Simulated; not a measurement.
Level of theory: DFT PBE, scalar-relativistic, plane waves, PAW. All cells share a 420 eV cutoff and Γ-centred k meshes spaced at most about 0.3 Å⁻¹ (about 0.25 or finer for metals, 2π included). No spin polarisation.

All energies are static (0 K, no zero-point motion).

Two relaxed structures of Ge4BC3:

1.

Space group P-43m (No. 215). a = 4.674 Å, b = 4.674 Å, c = 4.674 Å, α = 90.00°, β = 90.00°, γ = 90.00°
| atom | site | symmetry | x | y | z |
| --- | --- | --- | --- | --- | --- |
| Ge | 4e | .3m | 0.7484 | 0.7484 | 0.2516 |
| B | 1a | -43m | 0.0000 | 0.0000 | 0.0000 |
| C | 3c | -42.m | 0.5000 | 0.5000 | 0.0000 |

2.

Space group P6/mmm (No. 191). a = 5.384 Å, b = 5.384 Å, c = 9.085 Å, α = 90.00°, β = 90.00°, γ = 120.00°
```json
{"atom": "Ge", "site": "2e", "symmetry": "6mm", "x": "0.0000", "y": "0.0000", "z": "0.6420"}
{"atom": "Ge", "site": "6i", "symmetry": "2mm", "x": "0.0000", "y": "0.5000", "z": "0.6448"}
{"atom": "B", "site": "2c", "symmetry": "-6m2", "x": "0.3333", "y": "0.6667", "z": "0.0000"}
{"atom": "C", "site": "6l", "symmetry": "mm2", "x": "0.8421", "y": "0.1579", "z": "0.0000"}
```

Question: Which would you expect to be lower, and how large is the difference?

Answer: Cell 2 is lower, by 105 meV/atom. Cell 1 has space group P-43m (No. 215), 12.8 Å³/atom and no gap on its mesh; cell 2 has space group P6/mmm (No. 191), 14.3 Å³/atom and no gap. The shortest distance is 2.02 Å (Ge–C) in cell 1 and 1.47 Å (C–C) in cell 2. Cell 2 holds Ge–Ge nets (shortest 2.58 Å) and C–C units of three or more atoms (shortest 1.47 Å); in cell 1 the shortest Ge–Ge distance is 3.28 Å and the shortest C–C distance is 3.30 Å. Even the lower one lies +0.41 eV/atom against the reference forms of the elements (uncorrected), so neither is stable at this level. In cell 1, Ge is surrounded by 3 C at 2.02 Å and 1 B at 2.04 Å; around B lie 4 Ge at 2.04 Å; C has 4 Ge at 2.02 Å. In cell 2, around Ge on a site of symmetry 6mm lie 7 Ge at 2.58–2.69 Å; B is surrounded by 3 C at 1.64 Å; C is surrounded by 2 C at 1.47 Å and 1 B at 1.64 Å; 1 more site not described. Both come from invented guesses.

No dispersion correction is applied, so the spacing and binding between layers, chains or molecules are poorly described (P6/mmm), and this can change margins and order among such cells. In P-43m an odd number of electrons in the primitive cell allows no gap without spin; a larger cell or a magnetic state could open one. Cells relaxed within their symmetry can be saddle points.
